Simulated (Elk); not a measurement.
# Band table of a virtual crystal with nuclear charges 19.46

```
cell (Å)
  0.0000 3.0306 3.0306
  3.0306 0.0000 3.0306
  3.0306 3.0306 0.0000
atom  nuclear charge  fractional position
  1  19.46  0.0000 0.0000 0.0000
```

This is a prototype cell at a chosen volume, and whether it is the ground state is a separate question.

All numbers are PBE results (scalar-relativistic) from Elk 11.2.3 (with local patches), with a Γ-centred 11×11×11 k mesh, Fermi–Dirac smearing of 0.054 eV, R·Kmax = 7.5, lmax = 8, sphere radii Z=19.46 2.60 bohr, no spin polarisation. Methods: all-electron APW+lo with Dirac cores.

This run: fcc structure.

Fractional nuclear charges stand for the mean of neighbouring elements (virtual-crystal approximation).

Elk's basis wasn't converged run by run.

Path points, in fractions of the reciprocal vectors: Γ (0.000, 0.000, 0.000), X (0.500, 0.000, 0.500), U (0.625, 0.250, 0.625), K (0.375, 0.375, 0.750), L (0.500, 0.500, 0.500), W (0.500, 0.250, 0.750). The distance column jumps between branches of the path. Levels in eV from the Fermi level; bands 2 to 10, counted from the lowest band of the run. The gap is zero.

```
# k(1/Å) point b2 b3 b4 b5 b6 b7 b8 b9 b10
0.000 Γ -19.12 -19.12 -19.12 -3.16 3.32 3.32 3.32 4.46 4.46
0.148 - -19.12 -19.12 -19.12 -3.06 3.18 3.36 3.36 4.33 4.50
0.296 - -19.14 -19.12 -19.12 -2.78 2.83 3.46 3.46 3.92 4.60
0.444 - -19.15 -19.13 -19.13 -2.32 2.42 3.34 3.63 3.63 4.73
0.592 - -19.17 -19.14 -19.14 -1.71 2.04 2.70 3.90 3.90 4.89
0.740 - -19.19 -19.15 -19.15 -0.99 1.75 2.07 4.27 4.27 5.04
0.889 - -19.20 -19.15 -19.15 -0.24 1.46 1.56 4.75 4.75 5.15
1.037 X -19.21 -19.15 -19.15 0.24 1.04 1.50 5.19 5.29 5.29
1.159 - -19.21 -19.16 -19.15 0.30 1.05 1.47 4.75 4.84 5.35
1.281 - -19.20 -19.16 -19.15 0.46 1.08 1.33 4.35 4.37 5.25
1.403 U -19.19 -19.17 -19.14 0.62 1.08 1.14 4.04 4.22 5.08
2.038 K -19.19 -19.17 -19.14 0.62 1.08 1.14 4.04 4.22 5.08
2.175 - -19.18 -19.18 -19.14 0.20 1.25 1.27 3.79 4.49 4.83
2.313 - -19.19 -19.17 -19.14 -0.53 1.44 1.75 3.66 4.53 5.04
2.450 - -19.18 -19.15 -19.13 -1.25 1.70 2.29 3.66 4.22 5.29
2.588 - -19.17 -19.14 -19.13 -1.90 2.03 2.80 3.76 3.93 4.96
2.725 - -19.16 -19.13 -19.12 -2.43 2.43 3.19 3.68 3.95 4.63
2.863 - -19.14 -19.12 -19.12 -2.83 2.85 3.35 3.49 4.19 4.48
3.000 - -19.12 -19.12 -19.12 -3.08 3.19 3.35 3.37 4.39 4.46
3.137 Γ -19.12 -19.12 -19.12 -3.16 3.32 3.32 3.32 4.46 4.46
3.287 - -19.12 -19.12 -19.12 -3.06 3.16 3.37 3.37 4.42 4.42
3.437 - -19.14 -19.12 -19.12 -2.77 2.72 3.44 3.44 4.35 4.35
3.586 - -19.17 -19.12 -19.12 -2.30 2.13 3.43 3.43 4.43 4.43
3.736 - -19.19 -19.13 -19.13 -1.69 1.45 3.32 3.32 4.71 4.71
3.886 - -19.21 -19.13 -19.13 -0.97 0.70 3.21 3.21 5.04 5.04
4.035 L -19.21 -19.13 -19.13 -0.37 0.08 3.17 3.17 5.19 5.19
4.157 - -19.21 -19.13 -19.13 -0.30 0.11 3.03 3.22 5.16 5.20
4.279 - -19.21 -19.14 -19.14 -0.10 0.18 2.69 3.33 5.03 5.24
4.402 - -19.20 -19.15 -19.14 0.22 0.29 2.26 3.45 4.78 5.31
4.524 - -19.19 -19.17 -19.15 0.46 0.61 1.82 3.36 4.70 5.40
4.646 - -19.18 -19.18 -19.15 0.67 1.01 1.43 3.03 4.99 5.41
4.768 W -19.18 -19.18 -19.15 0.83 1.21 1.21 2.83 5.38 5.46
4.898 - -19.19 -19.17 -19.15 0.71 1.13 1.30 3.08 5.38 5.45
5.027 - -19.20 -19.16 -19.15 0.48 1.08 1.40 3.70 5.39 5.41
5.157 - -19.21 -19.15 -19.15 0.30 1.05 1.47 4.50 5.32 5.39
5.286 X -19.21 -19.15 -19.15 0.24 1.04 1.50 5.19 5.29 5.29
```

Run time: the Elk run behind this took 9.5 s of wall time on one thread of Arm Neoverse V1. Launch command: `OMP_NUM_THREADS=1 elk`. The host was shared, so the time is rough.
